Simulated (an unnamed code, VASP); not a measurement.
**SnH5: VASP beside the unnamed code**

Contents of INCAR:

```
PREC     = Accurate       # precision mode
ENCUT    = 600            # plane-wave cutoff, eV
EDIFF    = 1E-7           # SCF threshold, eV
ISMEAR   = 0              # smearing method
SIGMA    = 0.1            # smearing width, eV
LREAL    = False          # projectors in reciprocal space
LASPH    = True           # aspherical terms in the spheres
NELM     = 100            # most SCF steps
ALGO     = Normal         # electronic algorithm
ISIF     = 3              # what is computed and relaxed
LWAVE    = False          # write WAVECAR
LCHARG   = False          # write CHGCAR
GGA      = PE             # functional
IBRION   = 2              # ionic algorithm
NSW      = 90             # ionic steps
EDIFFG   = -0.04          # ionic threshold
```

File KPOINTS:

```
Automatic mesh
0
Gamma
  6 6 2
```

File POSCAR:

```
SnH5
1.0
    3.0812253700      0.0000000000      0.0000000000
   -1.5406126800      2.6684194400      0.0000000000
    0.0000000000      0.0000000000      8.0075615100
Sn H
1 5
Direct
    0.0000000000      0.0000000000      0.5000000000
    0.5000000000      0.0000000000      0.0000000000
    0.0000000000      0.5000000000      0.0000000000
    0.5000000000      0.5000000000      0.0000000000
    0.0000000000      0.0000000000      0.0906683200
    0.0000000000      0.0000000000      0.9093316800
```

Input for the unnamed code:

```yaml
crystal:
  lattice:
    - [3.08122537, 0.0, 0.0]
    - [-1.54061268, 2.66841944, 0.0]
    - [0.0, 0.0, 8.00756151]
  atoms:
    - { symbol: Sn, position: [0.0, 0.0, 0.5] }
    - { symbol: H, position: [0.5, 0.0, 0.0] }
    - { symbol: H, position: [0.0, 0.5, 0.0] }
    - { symbol: H, position: [0.5, 0.5, 0.0] }
    - { symbol: H, position: [0.0, 0.0, 0.09066832] }
    - { symbol: H, position: [0.0, 0.0, 0.90933168] }
basis:
  ecutwfc: 420
kpoints:
  mp_grid: { grid: [6, 6, 2] }
hamiltonian:
  xc: pbe
scf:
  occupations: { method: gaussian, width: 0.1 }
  lower_state_search: "off"
output:
  forces: true
  stress: true
  eigenvalues: true
relax:
  adjacent_minimum: "off"
  f_tol: 0.04
  max_steps: 70
  cell: { stress_tol: 0.4 }
```

Alike in both runs: task relaxation of cell and atoms; functional PBE; k mesh 6 × 6 × 2; occupations gaussian, width 0.1 eV; no spin polarisation.

|  | VASP | unnamed code |
| --- | --- | --- |
| version | VASP 6.6.1 | unnamed code |
| potentials or method | VASP PAW PBE potentials, release 64 (Sn_d, H) | scalar-relativistic, plane waves, PAW |
| plane-wave cutoff (eV) | 600 | 420 |
| valence electrons in the cell | 19 | 19 |

The unnamed code gave:

```
gap on the k mesh at the Fermi level, each at its own relaxed structure (eV) : none
relaxed volume (Å³/atom)                                                     : 10.77
relaxed cell length with the largest relative difference (Å)                 : 8.683
energy change over the relaxation (meV/atom)                                 : -439
```

Task: Estimate VASP's values.

Result: gap on the k mesh at the Fermi level, each at its own relaxed structure (eV): none; relaxed volume (Å³/atom): 7.47; relaxed cell length with the largest relative difference (Å): 5.278; energy change over the relaxation (meV/atom): -316.

A gap of «none» marks a metal or a gap that the smearing closes. One of these differences is far larger than is usual between the two programs; its cause wasn't traced.

Caveats: the k mesh is coarse (spacing up to 0.39 Å⁻¹), so the values aren't converged; the volume moved by over 15 % (VASP).

Time and hardware:

- unnamed code: 32 s of wall time on 1 thread of an Arm Neoverse V2, started by `dft run input.yaml --threads 1 --pin off --max-ram 2560MiB --backend cpu --events-out ev --progress --plain --runs-dir out`.

Each time is that of a single run on a host shared with other jobs, which can slow it. The unnamed code's time covers its whole relaxation, of 31 steps. The unnamed code was a development build.
